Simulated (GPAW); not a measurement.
# ZrO in GPAW: convergence with plane-wave cutoff (eV)

ZrO:

```
Zr O
1.0
     1.82664   -2.91885    0.00000
     1.82664    2.91885    0.00000
     0.00000    0.00000    2.61994
Zr O
1 1
Direct
  0.00000 0.00000 0.00000
  0.50000 0.50000 0.00000
```

The cell was built by a generator and needn't be a form met in nature.

- Program: GPAW 26.7.0
- Task: convergence study
- Functional: PBE
- Potentials or basis: GPAW PAW data sets (gpaw-data 1.2.1)
- Cutoff: 300 eV
- Basis: pw
- k mesh: 5 × 5 × 6
- Occupations: fermi-dirac, width 0.05 eV
- Spin: no spin polarisation

These are the settings of the first run; the series varies plane-wave cutoff (eV), with any setting tied to it.

Hardware: 1 thread of Arm Neoverse V1 (shared host).

Question: The values tried are 300, 350, 400, 500, 600, 700, 800, 1000, 1200, loosest first. From which on does the energy stay within 1 meV/atom of the tightest run that finished?

Answer: From 800 on.

| plane-wave cutoff (eV) | energy less the tightest run, at zero smearing (meV/atom) | pressure (GPa) | SCF cycles | CPU time (s) | peak memory (GiB) |
| --- | --- | --- | --- | --- | --- |
| 300 | 3635.12 | -40.13 | 10 | 7.2 | 0.13 |
| 350 | 1888.54 | -3.30 | 10 | 7.8 | 0.13 |
| 400 | 964.35 | 22.46 | 10 | 8.5 | 0.13 |
| 500 | 217.34 | 50.35 | 10 | 12 | 0.14 |
| 600 | 42.24 | 59.80 | 10 | 12 | 0.14 |
| 700 | 6.71 | 62.45 | 10 | 18 | 0.16 |
| 800 | 0.91 | 63.08 | 10 | 22 | 0.16 |
| 1000 | 0.32 | 63.17 | 10 | 28 | 0.18 |
| 1200 | 0.00 | 63.16 | 10 | 37 | 0.2 |

Against the tightest run, the pressure stays within 0.1 GPa from 800 on. The tightest run that finished is the yardstick and may itself not be fully converged.

Caveat, for the tightest run too: the k mesh is coarse (spacing up to 0.41 Å⁻¹), so the values aren't converged; the pressure on the cell as given is tens of GPa.
